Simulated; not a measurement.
All numbers below come from DFT PBE, scalar-relativistic, plane waves, PAW. Settings: cutoff 420 eV, Γ-centred meshes spaced at most about 0.3 Å⁻¹, and about 0.25 Å⁻¹ or finer for metals (2π included), Gaussian smearing. No spin polarisation in the final relaxations.

These are static total energies at zero pressure. All come from trial cells, and lower structures may exist.

Question: Which of these relaxed structures of GaBSb₂ is the lowest in energy?
1.

```xyz
4
Lattice="4.0245 0.0000 0.0000 -2.0123 3.4853 0.0000 0.0000 0.0000 6.7800" Properties=species:S:1:pos:R:3 pbc="T T T"
Ga    2.0123    1.1618    3.4290
B     0.0000    2.3236    0.0155
Sb    2.0123    1.1618    6.0932
Sb    0.0000    2.3236    2.3259
```

2.

```xyz
4
Lattice="4.0197 0.0000 0.0000 0.0000 4.0197 0.0000 0.0000 0.0000 5.8682" Properties=species:S:1:pos:R:3 pbc="T T T"
Ga    0.0000    0.0000    0.0000
B     2.0098    2.0098    2.9341
Sb    2.0098    0.0000    4.1976
Sb    0.0000    2.0098    1.6706
```

3.

```xyz
4
Lattice="2.0240 1.1685 6.7359 -2.0240 1.1685 6.7359 0.0000 -2.3371 6.7359" Properties=species:S:1:pos:R:3 pbc="T T T"
Ga    0.0000    0.0000   10.1300
B     0.0000    0.0000    0.0220
Sb    0.0000    0.0000    2.3148
Sb    0.0000    0.0000   12.7930
```

Answer: 2. It has Ga and B ordered on zinc blende sites, space group P-4m2 (No. 115); the next, 3, with Ga and B ordered on zinc blende sites, space group R3m (No. 160), lies 25 meV/atom higher. Counting Sb atoms around B and Ga (those within 1.25 times the shortest such distance or 1.15 times the sum of covalent radii), the lowest and the next both have Ga 4, B 4. Even the lowest lies +0.26 eV/atom against the elements.

For metals, differences of a few meV/atom aren't resolved. These runs have no spin–orbit coupling, which can matter for Sb. Cells relaxed within their symmetry can be saddle points. Some types were kept out of the candidates beforehand, so the set may lack a known form.

Cost: 3 of the runs behind this (PBE cell relaxation; inputs of 4 atoms) needed 1.7 to 2.3 min of wall time each, on one thread of Intel Xeon Platinum 8488C (Sapphire Rapids). Launch command: `dft run input.yaml --threads 1 --pin off --max-ram 2560MiB --backend cpu --events-out ev --progress --plain --runs-dir out`. The hosts were shared, and the program was a development build.
